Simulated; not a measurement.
The calculation used an electronic-structure code, DFT PBE, scalar-relativistic, plane waves, PAW. Settings: cutoff 420 eV, Γ-centred meshes spaced at most about 0.3 Å⁻¹, and about 0.25 Å⁻¹ or finer for metals (2π included), Gaussian smearing. No spin polarisation.

These are static total energies at zero pressure.

Compare these two cells of TiZn4N, each relaxed at this level.

A.

```xyz
12
Lattice="2.9516 0.0000 0.0000 0.0000 2.8995 0.0000 -0.7984 0.0000 19.5853" Properties=species:S:1:pos:R:3 pbc="T T T"
Ti    0.3394    0.1379    8.7466
Ti    1.8139    1.5877   10.8387
Zn    1.6000    1.5007    6.4334
Zn    0.5532    0.0510   13.1519
Zn   -0.0189    2.8835    4.6846
Zn    2.3346    2.6929    0.9240
Zn   -0.1813    1.2432   18.6613
Zn    1.0224    2.7706   16.7969
Zn    1.1309    1.3208    2.7884
Zn    2.1722    1.4338   14.9007
N     1.8180    1.5916    8.7534
N     0.3353    0.1419   10.8320
```

B.

```xyz
6
Lattice="3.0174 0.0000 0.0000 -1.5087 2.6131 0.0000 0.0000 0.0000 11.1135" Properties=species:S:1:pos:R:3 pbc="T T T"
Ti    0.0000    0.0000    0.0537
Zn    0.0000    1.7421    6.7303
Zn    1.5087    0.8710    8.8639
Zn    0.0000    1.7421    2.6385
Zn    0.0000    0.0000    4.6615
N     1.5087    0.8710    0.9461
```

Question: Which is lower in energy, and by how much?

Answer: A is lower, by 221 meV/atom. A has space group P2_1 (No. 4), 14.0 Å³/atom and no gap on its mesh; B has space group P3m1 (No. 156), 14.6 Å³/atom and no gap. Counting Ti or Zn atoms around N (for each partner element, those within 1.25 times its shortest distance or 1.15 times the sum of covalent radii, where it is the nearest in units of that sum or under 1.3; a plus sign parts groups by distance over the sum of covalent radii), A has N 5+1 and B has N 3+3. The denser one is the lower, and pressure would at first widen the difference. In A, Ti is surrounded by 5 N at 2.06–2.09 Å, 8 Ti at 2.90–2.95 Å and 4 Zn at 2.97–3.25 Å; Zn on its first site has 1 N at 2.33 Å, 8 Zn at 2.60–2.95 Å and 3 Ti at 2.97–3.17 Å; N is surrounded by 5 Ti at 2.06–2.09 Å and 1 Zn at 2.33 Å; 3 more sites not described. In B, Ti is surrounded by 3 N at 1.96 Å, 3 Zn at 2.89 Å, 6 Ti at 3.02 Å and 3 Zn at 3.12 Å; Zn on its first site is surrounded by 6 Zn at 2.70–2.75 Å and 6 Zn at 3.02 Å; N is surrounded by 3 Ti at 1.96 Å, 3 Zn at 2.43 Å, 6 N at 3.02 Å and 1 Zn at 3.20 Å; 3 more sites not described. Origin: A, invented, then shaken at random and relaxed again; B, invented.

A magnetic state wasn't ruled out in cells without spin, among them P3m1. Cells relaxed within their symmetry can be saddle points.
